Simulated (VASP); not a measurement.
The system is LuSb.

```
CELL_PARAMETERS angstrom
0.00000 3.03942 3.03942
3.03942 0.00000 3.03942
3.03942 3.03942 0.00000
ATOMIC_POSITIONS crystal
Lu 0.00000 0.00000 0.00000
Sb 0.50000 0.50000 0.50000
```

The cell was built by a generator and needn't be a form met in nature.

Base run:

| Item | Value |
| --- | --- |
| Program | VASP 6.6.1 |
| Functional | r2SCAN |
| Potentials or basis | VASP PAW PBE potentials, release 64 (Lu, Sb) |
| Cutoff | 520 eV |
| k mesh | 8 × 8 × 8 |
| Occupations | fermi-dirac, width 0.02 eV |
| Spin | no spin polarisation |

Its results: band gap on the k mesh none (metal or under the smearing width); pressure 0.3 GPa.

The run is repeated on the same cell with these changes: functional from r2SCAN to PBE; further incar settings from ALGO = Normal; EDIFF = 1e-07; NBANDS = 22 to ALGO = Normal; EDIFF = 1e-06; NBANDS = 22. What comes out?

Band gap on the k mesh none (metal or under the smearing width); pressure 0.8 GPa.

Caveats: the PAW data sets were made with another functional, which shifts forces and pressure a little (some runs).

Wall-clock times with 2 atoms in the input: PBE single point, 12 s; r2SCAN single point, 57 s. They ran on one MPI rank of Intel Xeon 6975P-C (Granite Rapids). Launch command: `mpirun -np 1 vasp_std > vasp.out`. This isn't a like-for-like benchmark. The hosts were shared, so the times are rough.
